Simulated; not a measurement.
input.yaml

```yaml
crystal:
  lattice:
    - [0.0, 2.2130074095, 2.2130074095]
    - [2.2130074095, 0.0, 2.2130074095]
    - [2.2130074095, 2.2130074095, 0.0]
  atoms:
    - { symbol: Hf, position: [0.0, 0.0, 0.0] }
hamiltonian:
  xc: pbe
  pseudopotentials:
    kind: paw
    paw:
      Hf: "pseudopotentials/Hf.paw"
basis:
  ecutwfc: 420
  fft_grid_basis: typed
kpoints:
  mp_grid: { grid: [14, 14, 14], shift: [0, 0, 0] }
magnetization:
  spin_polarized: false
scf:
  occupations: { method: fermi_dirac, width: 0.1 }
  lower_state_search: "off"
output:
  stress: true
```

Output

```
Engine: dft, x86_64-unknown-linux-gnu
Pseudopotentials: kind: paw
Pseudopotential: Hf, paw, valence charge 26, recommended cutoff 420 eV (normal) 
Functional definition: PBE
  parameter kappa = 0.804
  parameter beta = 0.06672455060314922
  exchange = pbe_x(kappa = kappa, mu = beta*pi^2/3)
  correlation = pbe_c(beta = beta)
Crystal: 1 atoms, lattice volume = 21.676 Å³
Basis set: ecut = 420 eV, 411 PW (Γ)
Bands: 17, of which v1, the nominal top of the filled ones, is band 13 counted from 1 (12 counted from 0)
Symmetry: 48 space group operations
Space group: Fm-3m (ITA 225), of the structure as read, at distance tolerance 2.8e-5 Å
k-points: 104 of 2744
Non-local potential: Hf, projectors of the file, l = 0: 3, l = 1: 2, l = 2: 2, l = 3: 3
PAW form: soft (Blöchl's): semilocal exchange-correlation on the pseudo side does not see the compensation charge
PAW one-centre angular grid: Hf, 590 points (default); XC on 64 Gauss nodes
Initial density: superposition of atomic densities (neutral atoms: chi_scale 0, normalization atom), corrected by the library's trained network
Initial wavefunctions: pseudopotential atomic-orbital guess
Functional: x = pbe(κ = 0.804, μ = 0.2195149727645171), c = pbe(β = 0.06672455060314922)
SCF iter   1: F=—  HF=-15721.302815 eV  |F-HF|=—  |Δ(HF+E_count)|=         —  Δρ=2.22e-3  dr2=4.86e-4  ethr=1.77e-3  ⟨swp⟩=5.0  Hψ=7387  notcnv=0
SCF iter   2: F=—  HF=-15721.302661 eV  |F-HF|=—  |Δ(HF+E_count)|=   1.55e-4  Δρ=1.38e-3  dr2=2.13e-4  ethr=1.87e-6  ⟨swp⟩=2.4  Hψ=3427  notcnv=0
SCF iter   3: F=—  HF=-15721.302728 eV  |F-HF|=—  |Δ(HF+E_count)|=   6.75e-5  Δρ=9.64e-5  dr2=8.81e-7  ethr=8.17e-7  ⟨swp⟩=2.2  Hψ=3030  notcnv=0
SCF iter   4: F=—  HF=-15721.302722 eV  |F-HF|=—  |Δ(HF+E_count)|=   6.59e-6  Δρ=9.62e-5  dr2=1.22e-6  ethr=3.39e-9  ⟨swp⟩=3.0  Hψ=3623  notcnv=0
iter 5 did not close the SCF: its close was put off for the readings that it lacked (scf_convergence_deferred on its scf_iter line)
SCF iter   5: F=-15721.302721 eV  HF=-15721.302721 eV  |F-HF|=2.48e-9  |Δ(HF+E_count)|=   4.68e-7  Δρ=2.52e-5  dr2=4.12e-8  ethr=3.39e-9  ⟨swp⟩=2.0  Hψ=3127  notcnv=0
SCF iter   6: F=-15721.302721 eV  HF=-15721.302721 eV  |F-HF|=6.21e-9  |Δ(HF+E_count)|=   3.29e-8  Δρ=6.25e-6  dr2=4.49e-9  ethr=1.58e-10  ⟨swp⟩=2.7  Hψ=6815  notcnv=0
SCF 1 converged in 6 iterations: F = -15721.302721 eV  dr2 = 4.49e-9
SCF converged after 6 iterations
Free energy (F): -15721.302721 eV
Harris-Foulkes:  -15721.302721 eV  (|F-HF|=6.21e-9)
Internal energy: -15721.255076 eV  (E = F + TS)
E sigma→0 (E₀):  -15721.278899 eV
Entropy (-TS):   -0.047645 eV (-47.645 meV/atom)
Fermi energy:    20.425406 eV
--- Per-component energies (eV) ---
  E_band       = 56.454424
  E_kinetic    = 425.703282
  E_local      = -4985.119635  (includes V_loc(G=0)·N_el)
  E_nonlocal   = -1244.215266
  E_hartree    = 2352.848242
  E_xc         = -300.607630
  E_vxc        = -266.859167  (∫ρ·V_xc dr)
  E_paw        = -6928.107046  (= ΣΔE_a)
  E_vpaw       = 1421.255366  (= ΣTr[D̂ρ^β])
  E_aug_tail   = -0.000001  (compensation charges beyond the density's cutoff)
  E_ewald      = -5041.757022
  E_smearing   = -0.047645  (= −TS)
  E_closure    = 0.000000  (closes the sum)
  Σ components = -15721.302721   (vs F -15721.302721, Δ=0.00e0)
--- Stress (GPa, compression-positive) ---
        4.497051      -0.000000       0.000000
        0.000000       4.497051      -0.000000
        0.000000      -0.000000       4.497051
  P = ⅓ Tr σ = 4.4971 GPa (44.971 kbar)
```

Command:

```sh
dft run input.yaml --threads 1 --pin off --max-ram 3584MiB --backend cpu --events-out ev --progress --plain --runs-dir out
```

On 1 thread of Intel(R) Xeon(R) Platinum 8259CL CPU @ 2.50GHz (Skylake/Cascade Lake) (shared host) this took about 4.1 s of wall time and 4.1 s of CPU time.
